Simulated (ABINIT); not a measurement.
Write the native input for ABINIT 10.8.3 (patched build) that does the following.

* Task: single point
* Functional: PBE
* Potentials or basis: JTH PAW PBE v2.0
* Cutoff: 599 eV
* k mesh: 7 × 7 × 9
* Occupations: fermi-dirac, width 0.05 eV
* Spin: no spin polarisation
* Fine-grid cutoff: 1197.3 eV
* Exchange and correlation inside the PAW spheres: full angular mesh (pawxcdev 0, this build's default; the released program takes 1)

The structure of TaGe2 lies in POSCAR:

```
TaGe2
1.0
    4.3291222400      0.0000000000      0.0000000000
   -2.1645611200      3.7491298400      0.0000000000
    0.0000000000      0.0000000000      3.0405308500
Ta Ge
1 2
Direct
    0.0000000000      0.0000000000      0.0000000000  Ta
    0.3333333300      0.6666666700      0.5000000000  Ge
    0.6666666700      0.3333333300      0.5000000000  Ge
```

The cell was built by a generator and needn't be a form met in nature.

These files were run (other wordings do the same):

run.abi

```
# Pseudopotentials
pp_dirpath "./"
pseudos "Ta.GGA_PBE-JTH.xml, Ge.GGA_PBE-JTH.xml"

# Structure
structure "poscar:POSCAR"
natom 3

# Plane-wave basis
ecut 22.0
pawecutdg 44.0

# k points
kptopt 1
ngkpt 7 7 9
nshiftk 1
shiftk 0.0 0.0 0.0

# Exchange and correlation
ixc 11

# Bands and occupations
nband 25
occopt 3
tsmear 0.05 eV

# SCF cycle
nstep 100
tolvrs 1.0e-9

# Output
iomode 3
prtwf 0
prteig 0
prtebands 0
enunit 1
prtden 1
prtvha 1
prtvclmb 1
prtpot 1
```

Potentials or basis: JTH PAW PBE v2.0.

Launch:

```console
$ abinit run.abi > log 2>&1
```

Results of the run:

```yaml
Pressure: 7.0 GPa
Band_gap_on_the_k_mesh: none (metal or under the smearing width)
Valence_electrons_inside_the_program's_atomic_spheres: Ta 10.52; Ge 12.43
```

It took 110 s on 1 thread of Intel(R) Xeon(R) Platinum 8175M CPU @ 2.50GHz (Skylake/Cascade Lake) (shared host), peak memory 0.17 GiB.
